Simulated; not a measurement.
Free-standing sheet of ZnSe (a trial structure of the honeycomb type), relaxed with PBE+D3(BJ):

```yaml
crystal:
  lattice:
    - [4.06505, 0.00000, 0.00000]
    - [-2.03252, 3.52044, 0.00000]
    - [0.00000, 0.00000, 28.00000]
  periodic: [true, true, false]
  atoms:
    - { symbol: Zn, position: [0.33333, 0.66667, 0.50461] }
    - { symbol: Se, position: [0.66667, 0.33333, 0.49539] }
```

Method: DFT PBE+D3(BJ), scalar-relativistic, plane waves, PAW. Cutoff 420 eV; k points 12×12×1 on the computed 2-atom cell (Γ-centred); Gaussian smearing, width 0.02 eV; no spin polarisation. No periodic images along c.

```yaml
Band_gap_on_the_sampled_k_points: 1.88 eV
Least_direct_gap: 1.88 eV (the gap is direct)
Ionisation_potential_from_the_Kohn-Sham_band_edge: 5.62 eV (top face), 6.17 eV (bottom face)
Electron_affinity_from_the_Kohn-Sham_band_edge: 3.74 eV (top face), 4.28 eV (bottom face)
```

(1) What does PBE+D3(BJ) with spin-orbit coupling give at the same atoms (12×12×1 mesh, 420 eV)?

## Answers

(1) Band gap on the sampled k points 1.78 eV; least direct gap 1.78 eV (the gap is direct); ionisation potential from the Kohn-Sham band edge 5.52 eV (top face), 6.06 eV (bottom face); electron affinity from the Kohn-Sham band edge 3.74 eV (top face), 4.28 eV (bottom face).

Wall times with 2 atoms in the input: PBE+D3(BJ) cell relaxation, 97 s; PBE+D3(BJ) single point with spin-orbit coupling, 3.7 min. They ran on one thread of Arm Neoverse V2. This isn't a like-for-like benchmark. The hosts were shared, so the times are rough. The program was a development build.
